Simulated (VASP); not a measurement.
# MoS2 in VASP: single point with PBEsol+D4

Aim: the single point of MoS2 with PBEsol+D4.

Everything below comes from runs of VASP 6.6.1. Logs are shortened: lines on timing, memory, paths and dates and some standing lists are left out, and cuts for length are marked.

## 1. The structure

The cell holds a slab with vacuum, 3 atoms: a = 3.125 Å, b = 3.125 Å, c = 25.083 Å, α = 90.00°, β = 90.00°, γ = 120.00°.

The cell was built by a generator and needn't be a form met in nature.

## 2. Single point, PBEsol+D4

INCAR

```
ALGO     = Normal         # electronic algorithm
DIPOL    = 0.5 0.5 0.650
EDIFF    = 1E-6           # SCF threshold, eV
ENCUT    = 520            # plane-wave cutoff, eV
GGA      = PS             # functional
IDIPOL   = 3            
ISIF     = 2              # what is computed and relaxed
ISMEAR   = 0              # smearing method
IVDW     = 13             # dispersion correction
LASPH    = T              # aspherical terms in the spheres
LCHARG   = F              # write CHGCAR
LDIPOL   = T            
LREAL    = F              # projectors in reciprocal space
LWAVE    = F              # write WAVECAR
NBANDS   = 20             # bands
NELM     = 100            # most SCF steps
PREC     = Accurate       # precision mode
SIGMA    = 0.04           # smearing width, eV
```

KPOINTS

```
k-points
0
Gamma
  12 12 1
```

POSCAR

```
MoS2
1.0
    3.1251716797      0.0000000000      0.0000000000
   -1.5625858399      2.7064780658      0.0000000000
    0.0000000000      0.0000000000     25.0826816454
S Mo
2 1
Direct
    0.3333333333      0.6666666667      0.5868988680
    0.3333333333      0.6666666667      0.7128064216
    1.0000000000      0.0000000000      0.6506748357
```

Potentials or basis: VASP PAW PBE potentials, release 64 (S, Mo_sv).

Started as:

```console
$ cat potpaw_PBE.64/S/POTCAR potpaw_PBE.64/Mo_sv/POTCAR > POTCAR
$ mpirun -np 1 vasp_std > vasp.out
```

OUTCAR:

```text
EDIFF = 1E-6
   ENCUT = 520
   GGA = PS
   ISIF = 2
   ISMEAR = 0
   IVDW = 13
   LASPH = T
   LREAL = F
   NELM = 100
   PREC = Accurate

 ion  position               nearest neighbor table
   1  0.333  0.667  0.587-   3 2.41   3 2.41   3 2.41
   2  0.333  0.667  0.713-   3 2.38   3 2.38   3 2.38
   3  0.000  0.000  0.651-   2 2.38   2 2.38   2 2.38   1 2.41   1 2.41   1 2.41

  LATTYP: Found a hexagonal cell.
 ALAT       =     3.1251716797
 C/A-ratio  =     8.0260171972

  Lattice vectors:

 A1 = (   3.1251716797,   0.0000000000,   0.0000000000)
 A2 = (  -1.5625858399,   2.7064780658,   0.0000000000)
 A3 = (   0.0000000000,   0.0000000000,  25.0826816454)

Analysis of symmetry for initial positions (statically):
=====================================================================
 Subroutine PRICEL returns:
 Original cell was already a primitive cell.

 Routine SETGRP: Setting up the symmetry group for a
 hexagonal supercell.

 Subroutine GETGRP returns: Found  6 space group operations
 (whereof  6 operations were pure point group operations)
 out of a pool of 24 trial point group operations.

The static configuration has the point symmetry C_3v.

Analysis of symmetry for dynamics (positions and initial velocities):
=====================================================================
 Subroutine PRICEL returns:
 Original cell was already a primitive cell.

 Routine SETGRP: Setting up the symmetry group for a
 hexagonal supercell.

 Subroutine GETGRP returns: Found  6 space group operations
 (whereof  6 operations were pure point group operations)
 out of a pool of 24 trial point group operations.

The dynamic configuration has the point symmetry C_3v.

 Subroutine INISYM returns: Found  6 space group operations
 (whereof  6 operations are pure point group operations),
 and found     1 'primitive' translations

----------------------------------------------------------------------------------------

                                     Primitive cell

  volume of cell :     212.1546

  direct lattice vectors                    reciprocal lattice vectors
     3.125171680  0.000000000  0.000000000     0.319982421  0.184741937  0.000000000
    -1.562585840  2.706478066  0.000000000     0.000000000  0.369483874  0.000000000
     0.000000000  0.000000000 25.082681645     0.000000000  0.000000000  0.039868145

  length of vectors
     3.125171680  3.125171680 25.082681645     0.369483874  0.369483874  0.039868145

  position of ions in fractional coordinates (direct lattice)
     0.333333333  0.666666667  0.586898868
     0.333333333  0.666666667  0.712806422
     0.000000000  0.000000000  0.650674836

  ion indices of the primitive-cell ions
   primitive index   ion index
                 1           1
                 2           2
                 3           3

----------------------------------------------------------------------------------------

 KPOINTS: k-points

Automatic generation of k-mesh.
 Grid dimensions read from file:
 generate k-points for:   12   12    1

 Generating k-lattice:

  Cartesian coordinates                     Fractional coordinates (reciprocal lattice)
     0.026665202  0.015395161  0.000000000     0.083333333  0.000000000  0.000000000
     0.000000000  0.030790323  0.000000000     0.000000000  0.083333333  0.000000000
     0.000000000  0.000000000  0.039868145     0.000000000  0.000000000  1.000000000

  Length of vectors
     0.030790323  0.030790323  0.039868145

  Shift w.r.t. Gamma in fractional coordinates (k-lattice)
     0.000000000  0.000000000  0.000000000

 Subroutine IBZKPT returns following result:
 ===========================================

 Found     19 irreducible k-points:

 Following reciprocal coordinates:
            Coordinates               Weight
  0.000000  0.000000  0.000000      1.000000
  0.083333  0.000000  0.000000      6.000000
  0.166667  0.000000  0.000000      6.000000
  0.250000  0.000000  0.000000      6.000000
  0.333333  0.000000  0.000000      6.000000
  0.416667  0.000000  0.000000      6.000000
[... 11 lines left out ...]
  0.333333  0.250000  0.000000     12.000000
  0.333333  0.333333  0.000000      2.000000
   k-points           NKPTS =     19   k-points in BZ     NKDIM =     19   number of bands    NBANDS=     20
   number of dos      NEDOS =    301   number of ions     NIONS =      3
   total plane-waves  NPLWV = 110592
   dimension x,y,z NGX =    24 NGY =   24 NGZ =  192
   dimension x,y,z NGXF=    48 NGYF=   48 NGZF=  384
   ions per type =               2   1
   NGX,Y,Z   is equivalent  to a cutoff of  12.77, 12.77, 12.73 a.u.
   NGXF,Y,Z  is equivalent  to a cutoff of  25.53, 25.53, 25.45 a.u.
 SYSTEM =  unknown system
   PREC   = accura    normal or accurate (medium, high low for compatibility)
   ISTART =      0    job   : 0-new  1-cont  2-samecut
   ICHARG =      2    charge: 1-file 2-atom 10-const
   ISPIN  =      1    spin polarized calculation?
   LNONCOLLINEAR =      F non collinear calculations
   LSORBIT =      F    spin-orbit coupling
   LASPH  =      T    aspherical Exc in radial PAW
   ENCUT  =  520.0 eV  38.22 Ry    6.18 a.u.   5.81  5.81 46.64*2*pi/ulx,y,z
   NELM   =    100;   NELMIN=  2; NELMDL= -5     # of ELM steps
   EDIFF  = 0.1E-05   stopping-criterion for ELM
   LREAL  =      F    real-space projection
   EDIFFG = 0.1E-04   stopping-criterion for IOM
   NSW    =      0    number of steps for IOM
   IBRION =     -1    ionic relax: 0-MD 1-quasi-New 2-CG
   NFREE  =      0    steps in history (QN), initial steepest desc. (CG)
   ISIF   =      2    stress and relaxation
   ISYM   =      2    0-nonsym 1-usesym 2-fastsym
   POTIM  = 0.5000    time-step for ionic-motion
   TEBEG  =    0.0;   TEEND  =   0.0 temperature during run
   PSTRESS=    0.0 pullay stress
   NELECT =      26.0000    total number of electrons
   NUPDOWN=      -1.0000    fix difference up-down
   EMIN   =  10.00;   EMAX   =-10.00  energy-range for DOS
   EFERMI =   0.00;   METHOD = LEGACY
   ISMEAR =     0;   SIGMA  =   0.04  broadening in eV -4-tet -1-fermi 0-gaus
   EFERMI_NEDOS =   21; number of points for ismear=-14 and -15
   IALGO  =     38    algorithm
   IMIX   =      4    mixing-type and parameters
     AMIX     =   0.40;   BMIX     =  1.00
     AMIX_MAG =   1.60;   BMIX_MAG =  1.00
  volume/ion in A,a.u.               =      70.72       477.23
  Fermi-wavevector in a.u.,A,eV,Ry     =   0.813171  1.536670  8.996810  0.661247
  Thomas-Fermi vector in A             =   1.922847
   LORBIT       =      0    0 simple, 1 ext, 2 COOP (PROOUT), +10 PAW based schemes
   GGA     = PS    functional components
   LHFCALC =     F    Hartree Fock is set to
   AEXX    =    0.0000 exact exchange contribution
   IVDW    =    13    specifies the selected vdW correction
   LEPSILON=     F    determine dielectric tensor
   LRPA    =     F    only Hartree local field effects (RPA)
 non-spin polarized calculation
 Gauss-broadening in eV      SIGMA  =   0.04
  energy-cutoff  :      520.00
  volume of cell :      212.15
 maximum number of plane-waves:      5741
 NGX is ok and might be reduce to    24
   NGX = 11   NGY = 11   NGZ = 93

 dipolmoment           0.000000      0.000000     -0.001029 electrons x Angstroem

 number of electron      25.9999999 magnetization

 dipolmoment           0.000000      0.000000      0.001419 electrons x Angstroem

 Free energy of the ion-electron system (eV)
  ---------------------------------------------------
  ext. energy  EPLUGINS =         0.00000000
  ---------------------------------------------------
  free energy    TOTEN  =       -23.41166124 eV

  energy without entropy =      -23.41166124  energy(sigma->0) =      -23.41166124

 E-fermi :  -2.3961     XC(G=0):  -3.1313

 val. band max:       -2.6975156030   @ k =   0.3333   0.3333   0.0000
 cond. band min:      -0.8340964319   @ k =   0.1667   0.1667   0.0000
 fundamental gap:      1.8634191710
 Fermi energy:        -2.3960867991

 k-point     1 :       0.0000    0.0000    0.0000
  band No.  band energies     occupation
      1     -63.4092      2.00000
      2     -37.6268      2.00000
      3     -37.3395      2.00000
      4     -37.3395      2.00000
      5     -16.9355      2.00000
      6     -15.6347      2.00000
[... 12 lines left out ...]
     19       2.9099      0.00000
     20       3.3427      0.00000

 k-point     2 :       0.0833    0.0000    0.0000
  band No.  band energies     occupation
      1     -63.4059      2.00000
      2     -37.6207      2.00000
      3     -37.3706      2.00000
      4     -37.3466      2.00000
      5     -16.8241      2.00000
      6     -15.5865      2.00000
[... 12 lines left out ...]
     19       3.0522      0.00000
     20       3.5047      0.00000

 k-point     3 :       0.1667    0.0000    0.0000
  band No.  band energies     occupation
      1     -63.3972      2.00000
      2     -37.6040      2.00000
      3     -37.4546      2.00000
      4     -37.3657      2.00000
      5     -16.5065      2.00000
      6     -15.4491      2.00000
[... 12 lines left out ...]
     19       3.4660      0.00000
     20       3.9337      0.00000

 k-point     4 :       0.2500    0.0000    0.0000
  band No.  band energies     occupation
      1     -63.3852      2.00000
      2     -37.5813      2.00000
      3     -37.5676      2.00000
      4     -37.3917      2.00000
      5     -16.0333      2.00000
      6     -15.2458      2.00000
[... 314 lines left out ...]
 k-point    18 :       0.3333    0.2500    0.0000
  band No.  band energies     occupation
      1     -63.3566      2.00000
      2     -37.7112      2.00000
      3     -37.5744      2.00000
      4     -37.5267      2.00000
      5     -14.6742      2.00000
      6     -14.5879      2.00000
[... 12 lines left out ...]
     19       5.5714      0.00000
     20       6.6599      0.00000

 k-point    19 :       0.3333    0.3333    0.0000
  band No.  band energies     occupation
      1     -63.3550      2.00000
      2     -37.6766      2.00000
      3     -37.6279      2.00000
      4     -37.5236      2.00000
      5     -14.6080      2.00000
      6     -14.5148      2.00000
[... 12 lines left out ...]
     19       4.8535      0.00000
     20       6.9533      0.00000

------------------------ aborting loop because EDIFF is reached ----------------------------------------

 vacuum level on the upper side and lower side of the slab       (xc-potential included)         0.008        -0.022

  DFT-D4 for vdW energy calculation

  Edisp (eV):   -0.51273

  FORCE on cell =-STRESS in cart. coord.  units (eV):
  Direction    XX          YY          ZZ          XY          YZ          ZX
  --------------------------------------------------------------------------------------
  -------------------------------------------------------------------------------------
  Total      -0.36415    -0.36415    -1.08608     0.00000     0.00000     0.00000
  in kB      -2.75004    -2.75004    -8.20201     0.00000     0.00000     0.00000
  external pressure =       -4.57 kB  Pullay stress =        0.00 kB

 VOLUME and BASIS-vectors are now :
 -----------------------------------------------------------------------------
  energy-cutoff  :      520.00
  volume of cell :      212.15
      direct lattice vectors                 reciprocal lattice vectors
     3.125171680  0.000000000  0.000000000     0.319982421  0.184741937  0.000000000
    -1.562585840  2.706478066  0.000000000     0.000000000  0.369483874  0.000000000
     0.000000000  0.000000000 25.082681645     0.000000000  0.000000000  0.039868145

 POSITION                                       TOTAL-FORCE (eV/Angst)
 -----------------------------------------------------------------------------------
     -0.00000      1.80432     14.72100         0.000000     -0.000000      0.650395
     -0.00000      1.80432     17.87910        -0.000000     -0.000000     -0.018869
      0.00000      0.00000     16.32067        -0.000000      0.000000     -0.631526
 -----------------------------------------------------------------------------------
    total drift:                                0.000000     -0.000000      0.000146

  FREE ENERGIE OF THE ION-ELECTRON SYSTEM (eV)
  ---------------------------------------------------
  free  energy   TOTEN  =       -23.9243893125 eV

  energy  without entropy=      -23.9243893125  energy(sigma->0) =      -23.92438931

 vacuum level on the upper side and lower side of the slab         3.202         3.172
```

It took 80 s on 1 thread of AMD EPYC 9R45 (Zen 5), shared host; peak memory 0.31 GiB.

What came out:

| Quantity | Value |
| --- | --- |
| Free energy | -23.9244 eV |
| Largest force | 0.650 eV/Å |
| Band gap on the k mesh | 1.86 eV, indirect (least direct gap 1.90 eV) |
| Dispersion energy per atom | -0.171 eV |

Forces on the atoms (eV/Å):
```
S    0.000  0.000  0.650
S    0.000  0.000 -0.019
Mo   0.000  0.000 -0.632
```

Levels at points of the mesh, in eV from the valence-band top:
| k point | band 10 | band 11 | band 12 | band 13 | band 14 | band 15 | band 16 | band 17 |
| --- | --- | --- | --- | --- | --- | --- | --- | --- |
| (0.00, 0.00, 0.00) | -1.98 | -1.36 | -1.36 | -0.21 | 2.89 | 2.89 | 3.15 | 3.15 |
| (0.50, 0.00, 0.00) | -3.14 | -2.04 | -0.81 | -0.69 | 2.47 | 2.93 | 3.91 | 4.42 |

Caveat: the PAW data sets were made with another functional, which shifts forces and pressure a little.
